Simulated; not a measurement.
## Trial structures of Zn2Si2N: starts and ends

Theory: DFT PBE, scalar-relativistic, plane waves, PAW. Settings: cutoff 420 eV, Γ-centred meshes spaced at most about 0.3 Å⁻¹, and about 0.25 Å⁻¹ or finer for metals (2π included), Gaussian smearing. Collinear spin in cells that started with moments and kept them past the coarse steps, no spin elsewhere.

Each guess was relaxed in cell and atoms at zero pressure, within the symmetry of its start. Temperature and zero-point effects are left out. Coordination counts Si or Zn atoms around N (for each partner element, those within 1.25 times its shortest distance or 1.15 times the sum of covalent radii, where it is the nearest in units of that sum or under 1.3; the shortest distance is added where it is long for a bond).

```csv
guess,made from,start group,V start (Å³/atom),end group,V end (Å³/atom),coordination at the end,gap on mesh (eV),largest moment (μB),E over the lowest end (meV/atom)
1,random cell,P4/mmm,15.2,P4/mmm,18.7,N 2,0,0.7,560
2,random cell,P-6m2,16.0,P-6m2,15.0,N 3,0,-,0
3,ErSi2Pd2 type,I4/mmm,13.8,I4/mmm,15.0,N 8 from 2.6 Å,0,-,721
4,random cell,P4/mmm,16.0,P4/mmm,14.6,N 8 from 2.6 Å,0,-,696
5,EuAl2Ga2 type,I4/mmm,14.2,I4/mmm,15.2,N 8 from 2.6 Å,0,-,894
6,random cell,Cmmm,13.5,?,?,?,?,?,?
7,random cell,P4/mmm,14.8,P4/mmm,18.9,N 4 from 2.2 Å,0,-,810
```

Guess 6 as it starts:

Space group Cmmm (No. 65). a = 6.200 Å, b = 6.444 Å, c = 3.372 Å, α = 90.00°, β = 90.00°, γ = 90.00°
| atom | site | symmetry | x | y | z |
| --- | --- | --- | --- | --- | --- |
| Zn | 4g | 2mm | 0.2575 | 0.0000 | 0.0000 |
| Si | 4j | m2m | 0.5000 | 0.7459 | 0.5000 |
| N | 2b | mmm | 0.5000 | 0.0000 | 0.0000 |

Q: Predict the end of this guess and its energy over the lowest end.

A: It ends in space group Cmmm (No. 65), with a = 5.945 Å, b = 10.520 Å, c = 2.575 Å, 16.1 Å³/atom and no gap, without spin. It lies 137 meV/atom over the lowest end, above guess 2 and below guess 1. Counting Si or Zn atoms around N, this end has N 4 and the lowest (guess 2) has N 3.

```cif
data_structure
_symmetry_space_group_name_H-M 'P 1'
_symmetry_Int_Tables_number 1
_cell_length_a 6.0421
_cell_length_b 6.0421
_cell_length_c 2.5754
_cell_angle_alpha 90.000
_cell_angle_beta 90.000
_cell_angle_gamma 121.055
_cell_volume 80.54
loop_
_atom_site_label
_atom_site_type_symbol
_atom_site_fract_x
_atom_site_fract_y
_atom_site_fract_z
_atom_site_occupancy
Zn1 Zn 0.83314 0.16686 0.00000 1
Zn2 Zn 0.16686 0.83314 0.00000 1
Si1 Si 0.72890 0.72890 0.50000 1
Si2 Si 0.27110 0.27110 0.50000 1
N1 N 0.50000 0.50000 0.00000 1
```

The zero of energy is the elements' standard structures at the same level (N₂ as a molecule); no fitted shifts are applied.

Q: Is the lowest end bound against the elements?

A: No: its formation energy is +0.20 eV/atom. The separate elements lie lower, so it is unstable against them.

No dispersion correction is applied, so the spacing and binding between layers, chains or molecules are poorly described (Cmmm), and this can change margins and order among such cells. A magnetic state wasn't ruled out in cells without spin, among them P4/mmm at 14.6 Å³/atom, I4/mmm at 15.2 Å³/atom. Another magnetic order may lie lower. Cells relaxed within their symmetry can be saddle points. A lower structure may well exist outside this small set. Some types were kept out of the candidates beforehand, so the set may lack a known form.

The energies follow the length of nitrogen's bonds better than their number. Every end whose nearest N contacts are marked as long lies above all the others, while coordination alone fails as a guide: guess 7, with four neighbours, is higher than two of the eight-neighbour ends. Nitrogen's compact 2p orbitals need short, polar covalent contacts, which a large metal-like cage can't supply.

In guess 6 the relaxation exchanges nitrogen's partners. The start squeezes N between Zn atoms; the end moves Zn out of bonding range and leaves N in a planar rectangle of four Si. This fits the strength of Si–N bonding, but the planar fourfold setting is unusual for N, which favours three Si neighbours in silicon nitride, and probably costs energy. With so little nitrogen, many Zn and Si valence electrons stay in metal–metal and Si–Si states, consistent with the missing gap.

Since silicon nitride is strongly bound, a mixture of it with Zn and Si should be a still harder competitor than the elements.

Time and hardware: 7 of the runs behind this (PBE cell relaxation; inputs of 5 atoms) took 22 s to 3.7 min of wall time each (median 83 s), on one thread of Intel Xeon 6975P-C (Granite Rapids). Launch command: `dft run input.yaml --threads 1 --pin off --max-ram 2560MiB --backend cpu --events-out ev --progress --plain --runs-dir out`. The hosts were shared with other jobs. The program was a development build.
